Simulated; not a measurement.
Computed with DFT PBE, scalar-relativistic, plane waves, PAW. Several structures of MgCd₂SO₂ were relaxed, and the powder pattern of one of them was computed from 10° to 70° in 2θ (λ = 1.5406 Å; lines under 1 % are left out).

Cu Kα1 powder pattern (kinematic, no thermal factors).
| 2θ (°) | relative intensity |
| --- | --- |
| 16.15 | 78 |
| 29.67 | 18 |
| 32.26 | 3 |
| 32.63 | 31 |
| 33.96 | 100 |
| 42.45 | 38 |
| 44.68 | 20 |
| 45.70 | 22 |
| 49.85 | 2 |
| 54.55 | 27 |
| 59.09 | 26 |
| 61.60 | 11 |
| 64.14 | 7 |
| 67.50 | 4 |
| 68.37 | 3 |
| 69.84 | 3 |

Question: Which structure gives it?
A.

```cif
data_structure
_symmetry_space_group_name_H-M 'I4/mmm'
_symmetry_Int_Tables_number 139
_cell_length_a 4.2552
_cell_length_b 4.2552
_cell_length_c 10.9677
_cell_angle_alpha 90.000
_cell_angle_beta 90.000
_cell_angle_gamma 90.000
_cell_volume 198.59
loop_
_atom_site_label
_atom_site_type_symbol
_atom_site_symmetry_multiplicity
_atom_site_Wyckoff_symbol
_atom_site_fract_x
_atom_site_fract_y
_atom_site_fract_z
_atom_site_occupancy
Mg1 Mg 2 b 0.50000 0.50000 0.00000 1
Cd1 Cd 4 d 0.00000 0.50000 0.25000 1
S1 S 2 a 0.00000 0.00000 0.00000 1
O1 O 4 e 0.00000 0.00000 0.32213 1
```

B.

```cif
data_structure
_symmetry_space_group_name_H-M 'P-3m1'
_symmetry_Int_Tables_number 164
_cell_length_a 3.5599
_cell_length_b 3.5599
_cell_length_c 9.7610
_cell_angle_alpha 90.000
_cell_angle_beta 90.000
_cell_angle_gamma 120.000
_cell_volume 107.13
loop_
_atom_site_label
_atom_site_type_symbol
_atom_site_symmetry_multiplicity
_atom_site_Wyckoff_symbol
_atom_site_fract_x
_atom_site_fract_y
_atom_site_fract_z
_atom_site_occupancy
Mg1 Mg 1 a 0.00000 0.00000 0.00000 1
Cd1 Cd 2 d 0.33333 0.66667 0.68836 1
S1 S 1 b 0.00000 0.00000 0.50000 1
O1 O 2 c 0.00000 0.00000 0.81063 1
```

C.

```cif
data_structure
_symmetry_space_group_name_H-M 'Pmmm'
_symmetry_Int_Tables_number 47
_cell_length_a 3.8091
_cell_length_b 4.5702
_cell_length_c 5.7007
_cell_angle_alpha 90.000
_cell_angle_beta 90.000
_cell_angle_gamma 90.000
_cell_volume 99.24
loop_
_atom_site_label
_atom_site_type_symbol
_atom_site_symmetry_multiplicity
_atom_site_Wyckoff_symbol
_atom_site_fract_x
_atom_site_fract_y
_atom_site_fract_z
_atom_site_occupancy
Mg1 Mg 1 h 0.50000 0.50000 0.50000 1
Cd1 Cd 2 q 0.00000 0.00000 0.25402 1
S1 S 1 f 0.50000 0.50000 0.00000 1
O1 O 1 g 0.00000 0.50000 0.50000 1
O2 O 1 b 0.50000 0.00000 0.00000 1
```

Answer: A. Its strongest line, at 2θ = 33.96°, has d = λ/(2 sin θ) = 2.638 Å and is the (1 1 2) reflection of the conventional I4/mmm cell with a = 4.255 Å, c = 10.968 Å. The others have their strongest lines at 30.4° (B); 30.5° (C).

The cells needn't be stable.
